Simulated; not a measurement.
## What a trial cell of ZnO relaxes into

All numbers below come from an electronic-structure code, DFT PBE, scalar-relativistic, plane waves, PAW. Cutoff 420 eV, Gaussian smearing, Γ-centred meshes. Cell and atoms relax first on a coarse mesh and then on a converged one. In between, the cell is made exact in the group found at 0.06 Å. The steps can't lower the symmetry of their start. No spin polarisation.

The guess for ZnO was made by a generator: 5-connected net, two elements alternating (I4/mcm, No. 140). The dimensions are guesses.

```yaml
crystal:
  lattice:
    - [-3.08486, 3.08486, 1.80763]
    - [3.08486, -3.08486, 1.80763]
    - [3.08486, 3.08486, -1.80763]
  atoms:
    - { symbol: Zn, position: [0.85352, 0.35352, 0.20704] }
    - { symbol: Zn, position: [0.14648, 0.64648, 0.79296] }
    - { symbol: Zn, position: [0.35352, 0.14648, 0.50000] }
    - { symbol: Zn, position: [0.64648, 0.85352, 0.50000] }
    - { symbol: O, position: [0.85352, 0.64648, 0.50000] }
    - { symbol: O, position: [0.14648, 0.35352, 0.50000] }
    - { symbol: O, position: [0.35352, 0.85352, 0.20704] }
    - { symbol: O, position: [0.64648, 0.14648, 0.79296] }
```

Formation energies are uncorrected and refer to the elements' standard structures at the same level (O₂ as a molecule).

Q: What does it relax into?

A: The symmetry stays I4/mcm (No. 140). The volume per atom grows by 53.6 %, from 8.6 to 13.2 Å³. The shortest distance goes from 1.81 Å (Zn–O) to 1.95 Å (Zn–O). The ratio c/a of the conventional cell changes by a factor of 1.13. The energy falls by about 1.4 eV/atom (the start's value is from the coarse mesh). Conventional cell: a = 6.835 Å, c = 4.526 Å. Zn is surrounded by 3 O at 1.95–2.04 Å and 2 O at 2.26 Å; around O lie 3 Zn at 1.95–2.04 Å and 2 Zn at 2.26 Å.

Space group I4/mcm (No. 140). a = 6.835 Å, b = 6.835 Å, c = 4.526 Å, α = 90.00°, β = 90.00°, γ = 90.00°
| atom | site | symmetry | x | y | z |
| --- | --- | --- | --- | --- | --- |
| Zn | 8h | m.2m | 0.8497 | 0.3497 | 0.0000 |
| O | 8h | m.2m | 0.1484 | 0.3516 | 0.0000 |

Q: Give its energy and gap.

A:

| Property | Result |
| --- | --- |
| Energy over the elements | −1.285 eV/atom |
| Gap on the 8×8×8 mesh of the 8-atom cell | 0.86 eV |

It lies below the elements, which doesn't yet make it stable against other compounds or structures.

The last run used Gaussian smearing of 0.02 eV. Kohn–Sham gaps at this level usually fall short of measured ones. A later test with randomly moved atoms led to a structure 67 meV/atom lower, so this end is a saddle point or a shallow minimum.

Wall-clock times with 8 atoms in the input, where recorded: PBE single point, 5.7 s; PBE cell relaxation (2 runs), 1.7 to 1.9 min each. They ran on one thread of Arm Neoverse V2. Launch command: `dft run input.yaml --threads 1 --pin off --max-ram 2560MiB --backend cpu --events-out ev --progress --plain --runs-dir out`. This isn't a like-for-like benchmark. The hosts were shared, so the times are rough. The program was a development build.
